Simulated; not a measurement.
**MgTe (P6_422) at 2 levels of theory**

One geometry, relaxed with PBE; plane waves with PAW potentials, scalar-relativistic. No spin polarisation. Gaps are the least over mesh and band path; pressure is positive in compression.

```cif
data_structure
_symmetry_space_group_name_H-M 'P6_422'
_symmetry_Int_Tables_number 181
_cell_length_a 4.4743
_cell_length_b 4.4743
_cell_length_c 10.5389
_cell_angle_alpha 90.000
_cell_angle_beta 90.000
_cell_angle_gamma 120.000
_cell_volume 182.72
loop_
_atom_site_label
_atom_site_type_symbol
_atom_site_symmetry_multiplicity
_atom_site_Wyckoff_symbol
_atom_site_fract_x
_atom_site_fract_y
_atom_site_fract_z
_atom_site_occupancy
Mg1 Mg 3 c 0.00000 0.50000 0.33333 1
Te1 Te 3 d 0.50000 0.50000 0.16667 1
```

```tsv
level	cutoff (eV)	k mesh	gap (eV)	pressure (GPa)
PBE	420	6×6×4	1.63	0.0
```

Q: What comes out on the same cell with LDA?

A:
```tsv
level	cutoff (eV)	k mesh	gap (eV)	pressure (GPa)
LDA	420	6×6×4	1.44	-2.6
```

Spin-orbit coupling matters for the bands of heavy elements and is left out.

The structure comes from a generated guess; another structure or a mixture of phases may lie lower.

Wall time of the runs with 6 atoms in the input, where recorded: PBE cell relaxation, 8.3 s; LDA single point, 40 s; PBE single point, 40 s. They ran on 4 threads of Arm Neoverse V2. The times give a sense of scale, and aren't a controlled comparison. The hosts were shared with other jobs. The program was a development build.
